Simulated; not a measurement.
**Li$_{8}$OF$_{7}$: reading a single point**

```yaml
crystal:
  lattice:
    - [0.00000, 4.02960, 4.02960]
    - [4.02960, 0.00000, 4.02960]
    - [4.02960, 4.02960, 0.00000]
  atoms:
    - { symbol: Li, position: [0.00000, 0.00000, 0.00000] }
    - { symbol: Li, position: [0.00508, 0.00508, 0.49492] }
    - { symbol: Li, position: [0.00508, 0.49492, 0.00508] }
    - { symbol: Li, position: [0.00508, 0.49492, 0.49492] }
    - { symbol: Li, position: [0.49492, 0.00508, 0.00508] }
    - { symbol: Li, position: [0.49492, 0.00508, 0.49492] }
    - { symbol: Li, position: [0.49492, 0.49492, 0.00508] }
    - { symbol: Li, position: [0.50000, 0.50000, 0.50000] }
    - { symbol: F, position: [0.25000, 0.25000, 0.25000] }
    - { symbol: F, position: [0.25000, 0.25000, 0.75000] }
    - { symbol: F, position: [0.25000, 0.75000, 0.25000] }
    - { symbol: F, position: [0.25000, 0.75000, 0.75000] }
    - { symbol: F, position: [0.75000, 0.25000, 0.25000] }
    - { symbol: F, position: [0.75000, 0.25000, 0.75000] }
    - { symbol: F, position: [0.75000, 0.75000, 0.25000] }
    - { symbol: O, position: [0.75000, 0.75000, 0.75000] }
```

Single point with r2SCAN, collinear spin. Cutoff 500 eV, PAW datasets, 5×5×5 Γ-centred k mesh, fermi-dirac filling (width 0.0153 eV).

Magnetic state (reached from a saved solution, and it need not be the lowest): O16 up.

Problem. What does the stress say?

Solution. The pressure is -0.7 GPa (compression positive), so with the atoms held at these fractions the cell would first shrink. The principal stresses -1.1, -1.1, 0.1 GPa differ, so its shape would change too.

Problem. What is the character of the valence top and the conduction bottom?

Solution. Within 0.7 eV of the edges, the states project mainly on O p (86 %) below the gap and on O p (89 %) above it.

Problem. What do density and ELF say about some of the short contacts?

Solution. Li–F at 1.97 Å: least valence density 0.15 e/Å³ and ELF 0.02 there, a closed-shell (ionic or weak) contact. Li–O at 2.06 Å: least valence density 0.15 e/Å³ and ELF 0.04 there, a closed-shell (ionic or weak) contact. Both are smooth PAW fields, read partly inside the augmentation spheres.

Problem. Is there a gap, and of what kind?

Solution. The gap on the k mesh is 1.23 eV; the mesh may miss the band edges, so the true gap of this level can be smaller.

Origin: a cell with a point defect, so it need not be a known compound. Caveats: the state breaks the symmetry of the cell; an odd or shifted mesh can miss the band edges, so this level's true gap may be smaller.

Timing: the run behind this (16 atoms in its input) took 2.8 min of wall time on 2 threads (processor not recorded). The program was a development build.
